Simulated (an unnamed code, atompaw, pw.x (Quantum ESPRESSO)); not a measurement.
**From atom to crystal: PAW (atompaw) potential for antimony**

```
Element                 : Sb
Generator               : atompaw 4.2.0.5
Type                    : PAW
Functional              : PBE
Relativity              : scalar-relativistic
Frozen core             : [Kr] 4d10
Valence charge          : 5
Reference configuration : 5s2 5p3
Partial waves           : 5s (bound): rc 2.60 bohr; 5s channel at 0.55 Ry: rc 2.60 bohr; 5p (bound): rc 2.60 bohr; 5p channel at 0.4 Ry: rc 2.60 bohr; 5d channel at -0.05 Ry: rc 2.55 bohr; 5d channel at 1.1 Ry: rc 2.55 bohr
Local potential         : bessel scheme, radius 2.35 bohr
Core correction         : smooth core density matched at 1.30 bohr
Augmentation charge     : besselshape compensation charge, radius 2.10 bohr; PAW radius 2.60 bohr; waves and projectors: custom rrkj vanderbiltortho
```

Atomic tests: cutoffs needed: 8 Ry and 10 Ry (the cutoffs (Ry, on a coarse ladder) from which the occupation-weighted sum of valence levels, in a spherical-Bessel basis at the reference potential, stays within 10 and 1 mRy of its value at 400 Ry); ghost test: no extra level below or beside the all-electron valence levels (s, p, d, f tested) (spherical-Bessel basis up to 400 Ry, 20 bohr box); lowest eigenvalue of the overlap operator: 0.37 (s channel).

Crystal test: sc Sb in pw.x 7.5, no spin, 11³ k-points, Fermi–Dirac smearing 0.01 Ry, cutoffs 40/400 Ry. The reference is all-electron LAPW (unnamed code) with the same functional, mesh and smearing; V0 and B0 come from Birch–Murnaghan fits to the pressures at five volumes. Errors are pseudo minus all-electron; Δ is the rms difference of the E(V) curves that follow from these fits, minima aligned, over ±6 % about the mean V0. Mesh and smearing are coarse, so the numbers serve the comparison and aren't converged zero-temperature values; the lattice is a test structure that the element need not adopt.

```tsv
V (Å³/atom)	P all-electron (GPa)	P pseudo (GPa)
28.699	3.17	3.86
29.454	1.53	2.13
30.209	0.09	0.61
30.964	-1.18	-0.72
31.719	-2.28	-1.89
```

All-electron: a0 = 3.116 Å (V0 = 30.26 Å³/atom), B0 = 53.5 GPa.

Pseudopotential: mean pressure error (GPa): +0.53; a0 (Å): 3.126; a0 error (%): +0.31; B0 error (%): +1.3; Δ (meV/atom): 3.4.

Question: At the middle volume, how do free energy and pressure move when the wave cutoff is lowered (ecutrho held at 400 Ry)?

Answer:

```
cutoff (Ry)  shift of F (meV/atom)  shift of P (GPa)
         18                   +1.5             -0.01
         24                   +0.5             -0.00
         32                   +0.2             -0.00
```

The run at the middle volume (56 k-points, 6 iterations) took about 6 s on one core of a shared host (AMD EPYC 9R45 96-Core Processor, 96 threads, 376 GiB, load 53).
